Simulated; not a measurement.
The system is TiP.

```
Ti P
1.0
     0.00000    2.77530    2.77530
     2.77530    0.00000    2.77530
     2.77530    2.77530    0.00000
Ti P
1 1
Direct
  0.50000 0.50000 0.50000
  0.25000 0.25000 0.25000
```

The cell was built by a generator and needn't be a form met in nature.

Base run:

| Item | Value |
| --- | --- |
| Program | unnamed code |
| Functional | LDA |
| Potentials or basis | built-in PAW |
| Cutoff | 420 eV (not typed: the program's choice for these potentials) |
| k mesh | 8 × 8 × 8 |
| Occupations | fermi-dirac, width 0.05 eV |
| Spin | no spin polarisation |
| Hubbard terms | Ti d U = 4 eV |

Its results: band gap on the k mesh none (metal or under the smearing width); pressure -1.5 GPa.

Task: The run is repeated on the same cell with these changes: hubbard terms from Ti d U = 4 eV to none; hubbard projectors from ortho-atomic (the default) to none. What comes out?

Result: Band gap on the k mesh none (metal or under the smearing width); pressure -5.2 GPa.

Caveats: the PAW data sets come from PBE, with cores solved anew for the run's functional, which leaves a small shift of forces and pressure; U without spin polarisation on a metal has little footing (some runs); the U is typed as a test and isn't derived for this compound (some runs).

Wall times with 2 atoms in the input: LDA band structure, 1.2 s; LDA+U band structure, 1.4 s. They ran on 2 threads of AMD EPYC 9R45 (Zen 5). Launch command: `dft run input.yaml --threads 2 --pin off --max-ram 5632MiB --backend cpu --events-out ev --progress --plain --runs-dir out`. The times give a sense of scale, and aren't a controlled comparison. The hosts were shared with other jobs. The program was a development build.
